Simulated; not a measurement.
The calculation used DFT PBE, scalar-relativistic, plane waves, PAW. All cells share a 420 eV cutoff and Γ-centred k meshes spaced about 0.3 Å⁻¹ or finer (0.25 for metals, 2π included). No spin polarisation in the final relaxations.

Temperature and zero-point effects are left out. All come from trial cells, and lower structures may exist.

Task: Order these relaxed structures of Ta₅Si by energy, lowest first, with the energy over the lowest of them.
A.

```xyz
6
Lattice="-3.1872 3.1872 2.6347 3.1872 -3.1872 2.6347 3.1872 3.1872 -2.6347" Properties=species:S:1:pos:R:3 pbc="T T T"
Ta    0.0000    0.0000    2.6347
Ta    1.0244    4.2115    1.3173
Ta    2.1628    1.0244    1.3173
Ta   -1.0244    2.1628    1.3173
Ta    4.2115   -1.0244    1.3173
Si    0.0000    0.0000    0.0000
```

B.

```xyz
6
Lattice="3.3717 0.0000 0.0000 0.0000 3.3717 0.0000 0.0000 0.0000 9.1722" Properties=species:S:1:pos:R:3 pbc="T T T"
Ta    1.6858    1.6858    1.3842
Ta    0.0000    0.0000    2.9404
Ta    1.6858    1.6858    7.7879
Ta    0.0000    0.0000    6.2317
Ta    1.6858    1.6858    4.5861
Si    0.0000    0.0000    0.0000
```

C.

```xyz
6
Lattice="4.6392 0.0000 0.0000 -2.3196 4.0176 0.0000 0.0000 0.0000 5.6001" Properties=species:S:1:pos:R:3 pbc="T T T"
Ta    0.0000    0.0000    2.8001
Ta    2.3196    1.3392    3.7818
Ta    2.3196    1.3392    0.9742
Ta    0.0000    2.6784    1.8184
Ta    0.0000    2.6784    4.6260
Si    0.0000    0.0000    0.0000
```

Result: B (0 meV/atom), C (132 meV/atom), A (173 meV/atom). Forms: B P4/mmm; C Ta and Si ordered on bcc sites, P-3m1; A I422. Counting Ta atoms around Si (those within 1.25 times the shortest such distance or 1.15 times the sum of covalent radii; a plus sign parts nearer from farther groups): B has Si 10; C has Si 8+6; A has Si 10.

Spin–orbit coupling, which can matter for Ta, is left out. A magnetic state wasn't ruled out in cells without spin, among them P4/mmm, P-3m1, I422. With atoms moved at random, P4/mmm came back. Without a clear test, and held by symmetry: P-3m1 and I422.

Some candidate types were left out of the draw beforehand, so a known form may be missing.

Timing: 6 of the runs behind this (PBE cell relaxation; inputs of 6 atoms) needed 8.6 to 79 s of wall time each (median 39 s), on one thread of Intel Xeon Platinum 8488C (Sapphire Rapids). Launch command: `dft run input.yaml --threads 1 --pin off --max-ram 2560MiB --backend cpu --events-out ev --progress --plain --runs-dir out`. The hosts were shared, so the times are rough. The program was a development build.
